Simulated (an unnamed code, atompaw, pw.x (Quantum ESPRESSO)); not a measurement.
Equation-of-state test of one PAW (atompaw) potential (zirconium (Zr))

atompaw 4.2.0.5 input, output lines left out:

```
Zr 40
GGA-PBE scalarrelativistic loggrid 1500 logderivrange -6 5 276
5 5 4 0 0 0
5 0 1
5 1 0
4 2 3
0 0 0
c
c
c
v
v
c
c
v
v
c
v
2
2.65 2.40 2.65 2.25
n
n
y
0.3
n
custom polynom gramschmidtortho besselshape
3 0.5 ultrasoft
2.25
2.65
1.70
2.65
2.65
1.85
```

Atomic tests: cutoffs needed: 25 Ry and 40 Ry (the cutoffs (Ry, on a coarse ladder) from which the occupation-weighted sum of valence levels, in a spherical-Bessel basis at the reference potential, stays within 10 and 1 mRy of its value at 400 Ry); ghost test: no extra level below or beside the all-electron valence levels (s, p, d, f tested) (spherical-Bessel basis up to 400 Ry, 20 bohr box); lowest eigenvalue of the overlap operator: 0.10 (d channel).

Crystal test: bcc Zr in pw.x 7.5, no spin, 13³ k-points, Fermi–Dirac smearing 0.01 Ry, cutoffs 50/500 Ry. The reference is all-electron LAPW (unnamed code) with the same functional, mesh and smearing; V0 and B0 come from Birch–Murnaghan fits to the pressures at five volumes. Errors are pseudo minus all-electron; Δ is the rms difference of the E(V) curves that follow from these fits, minima aligned, over ±6 % about the mean V0. Mesh and smearing are coarse, so the numbers serve the comparison and aren't converged zero-temperature values; the lattice is a test structure that the element need not adopt.

| V (Å³/atom) | P all-electron (GPa) | P pseudo (GPa) |
| --- | --- | --- |
| 21.920 | 4.41 | 3.90 |
| 22.497 | 1.91 | 1.49 |
| 23.074 | -0.34 | -0.73 |
| 23.651 | -2.37 | -2.70 |
| 24.228 | -4.19 | -4.46 |

All-electron: a0 = 3.582 Å (V0 = 22.98 Å³/atom), B0 = 86.4 GPa.

Pseudopotential: mean pressure error (GPa): -0.38; a0 (Å): 3.577; a0 error (%): -0.15; B0 error (%): -1.2; Δ (meV/atom): 2.0.

Task: At the middle volume, how do free energy and pressure move when the wave cutoff is lowered (ecutrho held at 500 Ry)?

Result:

```csv
cutoff (Ry),shift of F (meV/atom),shift of P (GPa)
22,+126.3,-3.82
30,+52.3,-0.12
40,+9.1,-0.39
```

The run at the middle volume (84 k-points, 11 iterations) took about 17 s on one core of a shared host (AMD EPYC 9R45 96-Core Processor, 96 threads, 376 GiB, load 54).
